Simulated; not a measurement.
# Na2Pd2O3: a bulk modulus from differences

The cell was found from a structure generator's guess, not taken from experiment.

These are results of DFT PBE, scalar-relativistic, plane waves, PAW, not measurements. Settings of the last relaxation (7-atom cell): 420 eV, 10×10×10 k points, Gaussian smearing of 0.10 eV, collinear spin.

```cif
data_structure
_symmetry_space_group_name_H-M 'P 1'
_symmetry_Int_Tables_number 1
_cell_length_a 5.2113
_cell_length_b 5.2113
_cell_length_c 5.2113
_cell_angle_alpha 126.868
_cell_angle_beta 126.868
_cell_angle_gamma 78.466
_cell_volume 87.71
loop_
_atom_site_label
_atom_site_type_symbol
_atom_site_fract_x
_atom_site_fract_y
_atom_site_fract_z
_atom_site_occupancy
Na1 Na 0.77016 0.77016 0.00000 1
Na2 Na 0.22984 0.22984 0.00000 1
Pd1 Pd 0.50000 0.00000 0.50000 1
Pd2 Pd 0.00000 0.50000 0.50000 1
O1 O 0.25000 0.75000 0.50000 1
O2 O 0.75000 0.25000 0.50000 1
O3 O 0.50000 0.50000 0.00000 1
```

The cell was set to several volumes, with shape and atoms relaxed at each where symmetry leaves them free. Pressure is positive in compression, and energies count from the lowest row. No row has a gap on its mesh.

```tsv
row	V (Å³/atom)	P (GPa)	ΔE (meV/atom)	largest moment (μB)
1	11.026	14.37	59.6	0.00
2	11.402	9.67	31.8	0.14
3	11.778	?	?	?
4	12.154	2.67	3.2	0.26
5	12.530	0.00	0.0	0.28
6	12.905	-2.16	2.6	0.29
7	13.281	-3.91	9.8	0.30
8	13.782	-5.73	25.0	0.32
```

Question: Find B = −V·ΔP/ΔV from rows 4 and 6 and from rows 1 and 2, and from the two its slope B′ and its value B0 at zero pressure.

Answer: Rows 4 and 6 give −(12.154 + 12.905)/2 × (-2.16 − (2.67))/(12.905 − 12.154) = 80.6 GPa at a mean pressure of 0.25 GPa. Rows 1 and 2 give −(11.026 + 11.402)/2 × (9.67 − (14.37))/(11.402 − 11.026) = 140.2 GPa at a mean pressure of 12.02 GPa. So B′ = (140.2 − 80.6)/(12.02 − (0.25)) = 5.06 and B0 = 80.6 − 5.06 × (0.25) = 79.3 GPa. A third-order Birch–Murnaghan fit to all the energies gives B0 = 79.6 GPa and B′ = 5.2.

Question: Estimate the pressure and energy of row 3.

Answer: From row 5, V0 = 12.530 × (1 + (0.00)/79.3) = 12.530 Å³/atom. Murnaghan's form P = (B0/B′)·[(V0/V)^B′ − 1] gives (79.3/5.06) × [(12.530/11.778)^5.06 − 1] = 5.76 GPa; the computed pressure is 5.89 GPa, so the estimate is off by -0.13 GPa. The work of compression from row 4, with the mean of the two pressures, gives ΔE = 3.2 + (5.76 + 2.67)/2 × (12.154 − 11.778)/160.2 × 1000 = 13.1 meV/atom (1 eV/Å³ = 160.2 GPa); the computed value is 13.4 meV/atom. Its largest moment is 0.23 μB.

Another magnetic order may lie lower. All volumes keep the k mesh of the relaxed cell. The moments change along the series, which bends the curve. Symmetry constrained the relaxation, so the result can be a saddle point.

Wall times with 7 atoms in the input, where recorded: PBE cell relaxation (2 runs), 53 s to 4.8 min each; PBE fixed-volume relaxation (7 runs), 3.6 to 8 min each. They ran on one thread of Arm Neoverse V1. Launch command: `dft run input.yaml --threads 1 --pin off --max-ram 2560MiB --backend cpu --events-out ev --progress --plain --runs-dir out`. This isn't a like-for-like benchmark. The hosts were shared, and the program was a development build.
